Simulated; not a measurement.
The system is AlCd3.

```
Al Cd
1.0
     3.66776    0.00000    0.00000
    -1.83388    3.17638    0.00000
     0.00000    0.00000    7.52135
Al Cd
1 3
Direct
  0.00000 0.00000 0.00000
  0.33333 0.66667 0.21297
  0.66667 0.33333 0.78703
  0.00000 0.00000 0.50000
```

The cell was built by a generator and needn't be a form met in nature.

- Program: an electronic-structure code
- Task: relaxation of cell and atoms
- Functional: LDA
- Potentials or basis: all-electron LAPW, relativistic spinors
- Basis error allowed: 0.0005 eV/atom
- k mesh: 6 × 6 × 3
- Occupations: fermi-dirac, width 0.15 eV
- Spin: non-collinear spin, ferromagnetic start, spin-orbit coupling
- Starting moments: [[0.0, 0.0, 0.5], [0.0, 0.0, 0.0], [0.0, 0.0, 0.0], [0.0, 0.0, 0.0]] μB

At the start: volume 21.91 Å³/atom.

Question: Where does the relaxation end?

Answer: Over 9 steps the energy falls by 218.0 meV/atom and the volume is 19.59 Å³/atom (-10.6 %); space group P-3m1 (No. 164, to 0.05 Å); moment 0.00 μB per cell.

The path:
```
step  energy change (eV)  largest force (eV/Å)  volume (Å³)
   1              0.0000                1.0608        87.63
   2             -0.3128                0.2015        85.38
   3             -0.5122                0.3974        82.78
   4             -0.7213                0.2898        81.53
   5             -0.8663                0.1032        78.39
   6             -0.8698                0.0187        78.54
   7             -0.8699                0.0015        78.35
   8             -0.8699                0.0010        78.38
   9             -0.8722                0.0006        78.38
```

Final structure:
```yaml
crystal:
  lattice:
    - [3.20639, 0.00000, 0.00000]
    - [-1.60320, 2.77682, 0.00000]
    - [0.00000, 0.00000, 8.80295]
  atoms:
    - { symbol: Al, position: [0.00000, 0.00000, 0.00000] }
    - { symbol: Cd, position: [0.33333, 0.66667, 0.24381] }
    - { symbol: Cd, position: [0.66667, 0.33333, 0.75619] }
    - { symbol: Cd, position: [0.00000, 0.00000, 0.50000] }
```

Caveat: the starting moments weren't kept.

Run time: the LDA cell relaxation with spin-orbit coupling behind this (4 atoms in its input) took 21 min of wall time on 2 threads of Intel Xeon at 2.5 GHz (Skylake/Cascade Lake), with a peak memory of 1.1 GiB. Command: `dft run input.yaml --threads 2 --pin off --max-ram 6144MiB --backend cpu --events-out ev --progress --plain --runs-dir out`. The host was shared, so the time is rough. The program was a development build.
